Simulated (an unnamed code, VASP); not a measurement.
## Two plane-wave programs on B

```
CELL_PARAMETERS angstrom
0.00000 1.98896 1.98896
1.98896 0.00000 1.98896
1.98896 1.98896 0.00000
ATOMIC_POSITIONS crystal
B 0.00000 0.00000 0.00000
B 0.50000 0.00000 0.00000
B 0.00000 0.00000 0.50000
B 0.00000 0.50000 0.00000
```

The cell was built by a generator and needn't be a form met in nature.

Alike in both runs: task relaxation of cell and atoms; functional r2SCAN; k mesh 8 × 8 × 8; no spin polarisation.

|  | VASP | unnamed code |
| --- | --- | --- |
| version | VASP 6.6.1 | unnamed code |
| potentials or method | VASP PAW PBE potentials, release 64 (B) | PAW plane waves |
| plane-wave cutoff (eV) | 600 | 500 |
| occupations | fermi-dirac, width 0.1 eV | fermi-dirac |
| valence electrons in the cell | 12 | 12 |

|  | VASP | unnamed code | unnamed code less VASP |
| --- | --- | --- | --- |
| gap on the k mesh at the Fermi level, each at its own relaxed structure (eV) | none | none | - |
| relaxed volume (Å³/atom) | 7.73 | 7.74 | +0.008 |
| relaxed cell length with the largest relative difference (Å) | 3.523 | 3.524 | +0.0012 |
| energy change over the relaxation (meV/atom) | -3189 | -3178 | +10.6 |

A gap of «none» marks a metal or a gap that the smearing closes. The unnamed code warned: «end_state_compared».

Caveats: the volume moved by over 15 % (VASP); the PAW data sets were made with another functional, which shifts forces and pressure a little (VASP).

Cost of the runs:

- unnamed code: 17 s of wall time on 1 thread of an Intel Xeon Platinum 8259CL (Skylake/Cascade Lake), started by `dft run input.yaml --threads 1 --pin off --max-ram 2560MiB --backend cpu --events-out ev --progress --plain --runs-dir out`.

Each run was timed once on a shared host, so it is rough. The unnamed code's time covers its whole relaxation, of 12 steps. The unnamed code was a development build. These times show the scale of the cost.
